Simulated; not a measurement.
## Step by step: LuBi, relaxation of cell and atoms

Theory: DFT, PBE, PAW with the program's default frozen-core files, scalar-relativistic.

Command: `dft run input.yaml --threads 1 --pin off --max-ram 4096MiB --backend cpu --events-out ev --progress --plain --runs-dir out` The run took 5.7 min on 1 thread of Arm Neoverse V2, with other jobs on the host, peak memory 0.48 GiB.

```yaml
crystal:
  lattice:
    - [4.5558582445, 0.0, 0.0]
    - [-2.2779291223, 3.9454889758, 0.0]
    - [0.0, 0.0, 7.4260489385]
  atoms:
    - { symbol: Lu, position: [0.3333333333, 0.6666666667, 0.0] }
    - { symbol: Lu, position: [0.6666666667, 0.3333333333, 0.5] }
    - { symbol: Bi, position: [0.3333333333, 0.6666666667, 0.376] }
    - { symbol: Bi, position: [0.6666666667, 0.3333333333, 0.876] }
kpoints:
  mp_grid: { grid: [9, 9, 5] }
scf:
  occupations: { method: fermi_dirac, width: 0.05 }
hamiltonian:
  xc: pbe
  pseudopotentials: { kind: paw }
output:
  forces: true
  stress: true
relax:
  f_tol: 0.005
  max_steps: 80
  cell: {}
```

Spin–orbit coupling is left out, though it moves levels of the heavy atoms by tenths of an eV or more.

The cell is built from the wurtzite type as a first guess.

The cutoff is 420 eV; energies and pressures of the walk include the program's estimate of the Pulay term.

Each frame lists the cell vectors (Å), then Cartesian positions (Å) and forces (eV/Å). Free energies count from the first step, -54257.8913 eV.

The walk took 13 evaluations in all; steps that aren't listed are left out.

Step 1: E = 0.0 meV, P = 13.17 GPa

```
cell 4.5559 0.0000 0.0000 -2.2779 3.9455 0.0000 0.0000 0.0000 7.4260
Lu    0.0000    2.6303    0.0000     0.000   0.000  -0.140
Lu    2.2779    1.3152    3.7130     0.000   0.000  -0.140
Bi    0.0000    2.6303    2.7922     0.000   0.000   0.140
Bi    2.2779    1.3152    6.5052     0.000   0.000   0.140
```

Step 2: E = -1006.1 meV, P = 4.35 GPa

```
cell 4.7784 0.0000 0.0000 -2.3892 4.1382 0.0000 0.0000 0.0000 7.7177
Lu    0.0000    2.7588   -0.0149     0.000   0.000  -0.051
Lu    2.3892    1.3794    3.8440     0.000   0.000  -0.051
Bi    0.0000    2.7588    2.9168     0.000   0.000   0.051
Bi    2.3892    1.3794    6.7756     0.000   0.000   0.051
```

Step 3: E = -1247.6 meV, P = 0.82 GPa

```
cell 4.9692 0.0000 0.0000 -2.4846 4.3035 0.0000 0.0000 0.0000 7.6642
Lu    0.0000    2.8690   -0.0609     0.000   0.000  -0.087
Lu    2.4846    1.4345    3.7712     0.000   0.000  -0.087
Bi    0.0000    2.8690    2.9426     0.000   0.000   0.087
Bi    2.4846    1.4345    6.7747     0.000   0.000   0.087
```

Step 4: E = -1372.1 meV, P = -1.22 GPa

```
cell 5.1550 0.0000 0.0000 -2.5775 4.4644 0.0000 0.0000 0.0000 7.3000
Lu    0.0000    2.9763   -0.1500     0.000   0.000  -0.153
Lu    2.5775    1.4881    3.5000     0.000   0.000  -0.153
Bi    0.0000    2.9763    2.8948     0.000   0.000   0.153
Bi    2.5775    1.4881    6.5448     0.000   0.000   0.153
```

Step 5: E = -1539.0 meV, P = -1.71 GPa

```
cell 5.2290 0.0000 0.0000 -2.6145 4.5284 0.0000 0.0000 0.0000 6.9407
Lu    0.0000    3.0189   -0.2178     0.000   0.000  -0.277
Lu    2.6145    1.5095    3.2525     0.000   0.000  -0.277
Bi    0.0000    3.0189    2.8275     0.000   0.000   0.277
Bi    2.6145    1.5095    6.2979     0.000   0.000   0.277
```

Step 6: E = -1773.7 meV, P = -2.13 GPa

```
cell 5.3016 0.0000 0.0000 -2.6508 4.5913 0.0000 0.0000 0.0000 6.5723
Lu    0.0000    3.0609   -0.2820     0.000   0.000  -0.416
Lu    2.6508    1.5304    3.0042     0.000   0.000  -0.416
Bi    0.0000    3.0609    2.7531     0.000   0.000   0.416
Bi    2.6508    1.5304    6.0393     0.000   0.000   0.416
```

Step 7: E = -2011.5 meV, P = -1.38 GPa

```
cell 5.3411 0.0000 0.0000 -2.6705 4.6255 0.0000 0.0000 0.0000 6.2010
Lu    0.0000    3.0837   -0.3673     0.000   0.000  -0.128
Lu    2.6705    1.5418    2.7332     0.000   0.000  -0.128
Bi    0.0000    3.0837    2.6988     0.000   0.000   0.128
Bi    2.6705    1.5418    5.7993     0.000   0.000   0.128
```

Step 8: E = -2036.3 meV, P = 0.36 GPa

```
cell 5.2385 0.0000 0.0000 -2.6193 4.5367 0.0000 0.0000 0.0000 6.2071
Lu    0.0000    3.0245   -0.3846     0.000   0.000  -0.002
Lu    2.6193    1.5122    2.7189     0.000   0.000  -0.002
Bi    0.0000    3.0245    2.7185     0.000   0.000   0.001
Bi    2.6193    1.5122    5.8220     0.000   0.000   0.001
```

Step 9: E = -2040.7 meV, P = 0.03 GPa

```
cell 5.2673 0.0000 0.0000 -2.6336 4.5616 0.0000 0.0000 0.0000 6.1802
Lu    0.0000    3.0411   -0.3832     0.000   0.000   0.000
Lu    2.6336    1.5205    2.7069     0.000   0.000   0.000
Bi    0.0000    3.0411    2.7070     0.000   0.000   0.000
Bi    2.6336    1.5205    5.7971     0.000   0.000   0.000
```

Step 10: E = -2072.0 meV, P = 0.42 GPa (the cell of the step before, solved again on a basis chosen afresh, hence the jump)

Step 11: E = -2075.0 meV, P = 0.08 GPa

```
cell 5.2926 0.0000 0.0000 -2.6463 4.5835 0.0000 0.0000 0.0000 6.1743
Lu    0.0000    3.0557   -0.3828     0.000   0.000   0.000
Lu    2.6463    1.5278    2.7044     0.000   0.000   0.000
Bi    0.0000    3.0557    2.7043     0.000   0.000   0.000
Bi    2.6463    1.5278    5.7915     0.000   0.000   0.000
```

(1) How does the relaxation end?

Answers

(1) It converges, with a = 5.297 Å, b = 5.297 Å, c = 6.174 Å, α = 90.00°, β = 90.00°, γ = 120.00° (conventional cell, space group P6_3/mmc). The last solve (on a basis chosen afresh for the final cell, so its energy is not quite comparable) gives E = -2075.4 meV, P = 0.01 GPa:
```
cell 5.2974 0.0000 0.0000 -2.6487 4.5877 0.0000 0.0000 0.0000 6.1740
Lu    0.0000    3.0585   -0.3828     0.000   0.000   0.000
Lu    2.6487    1.5292    2.7042     0.000   0.000   0.000
Bi    0.0000    3.0585    2.7042     0.000   0.000   0.000
Bi    2.6487    1.5292    5.7912     0.000   0.000   0.000
```
